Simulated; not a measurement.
The calculation used DFT PBE, scalar-relativistic, plane waves, PAW. Each cell gets a short relaxation within its symmetry: 420 eV, a coarse mesh through Γ, smearing of 0.2 eV, at most 16 steps to 0.08 eV/Å and 0.8 GPa. No spin polarisation. Energies are free energies per atom, good to about 0.1 eV/atom between metallic cells, end volumes are rough, and groups of ends are read at 0.1 Å.

Two trial cells of ZnCdSe4S2, not yet relaxed:

A.

```yaml
crystal:
  lattice:
    - [3.80457, -5.22222, 0.00000]
    - [3.80457, 5.22222, 0.00000]
    - [0.00000, 0.00000, 5.94955]
  atoms:
    - { symbol: Zn, position: [0.00000, 0.00000, 0.50000] }
    - { symbol: Cd, position: [0.50000, 0.50000, 0.50000] }
    - { symbol: Se, position: [0.72338, 0.27662, 0.50000] }
    - { symbol: Se, position: [0.27662, 0.72338, 0.50000] }
    - { symbol: Se, position: [0.36356, 0.63644, 0.00000] }
    - { symbol: Se, position: [0.63644, 0.36356, 0.00000] }
    - { symbol: S, position: [0.50000, 0.50000, 0.00000] }
    - { symbol: S, position: [0.00000, 0.00000, 0.00000] }
```

B.

```yaml
crystal:
  lattice:
    - [4.67833, 0.00000, 0.00000]
    - [0.00000, 4.67833, 0.00000]
    - [0.00000, 0.00000, 9.04858]
  atoms:
    - { symbol: Zn, position: [0.00000, 0.00000, 0.50000] }
    - { symbol: Cd, position: [0.00000, 0.00000, 0.00000] }
    - { symbol: Se, position: [0.00000, 0.50000, 0.00000] }
    - { symbol: Se, position: [0.50000, 0.00000, 0.00000] }
    - { symbol: Se, position: [0.00000, 0.00000, 0.72467] }
    - { symbol: Se, position: [0.00000, 0.00000, 0.27533] }
    - { symbol: S, position: [0.50000, 0.50000, 0.76798] }
    - { symbol: S, position: [0.50000, 0.50000, 0.23202] }
```

Question: Compare their energies before and after the relaxation.

Answer: As given, B is lower by 3.08 eV/atom. Relaxed, A is lower by 0.35 eV/atom, so the order turns round. A goes from Cmmm at 29.6 Å³/atom to Cmmm at 27.2 Å³/atom and gains 4.14 eV/atom. B goes from P4/mmm at 24.8 Å³/atom to P4/mmm at 35.5 Å³/atom and gains 0.70 eV/atom. The closest pair in A goes from Se–S at 1.43 Å to Zn–Se at 2.49 Å. The closest pair in B goes from Zn–Se at 2.03 Å to S–S at 2.07 Å. At the end: counting S or Se atoms around Cd and Zn (for each partner element, those within 1.25 times its shortest distance or 1.15 times the sum of covalent radii, where it is the nearest in units of that sum or under 1.3), A has Zn 4, Cd 4 and B has Zn 2, Cd 6. A holds Se–Se chains (shortest 2.51 Å); B holds S–S pairs (shortest 2.07 Å).

Weakly bound directions are ill-defined at this level, which has no dispersion term (Cmmm), and this can change margins and order among such cells.

Cost: of two of the runs behind this (PBE cell relaxation; inputs of 8 atoms), the shorter took 4.6 min of wall time and the longer 4.8 min, on one thread of Arm Neoverse N1. Launch command: `dft run input.yaml --threads 1 --pin off --max-ram 2560MiB --backend cpu --events-out ev --progress --plain --runs-dir out`. The hosts were shared, so the times are rough. The program was a development build.
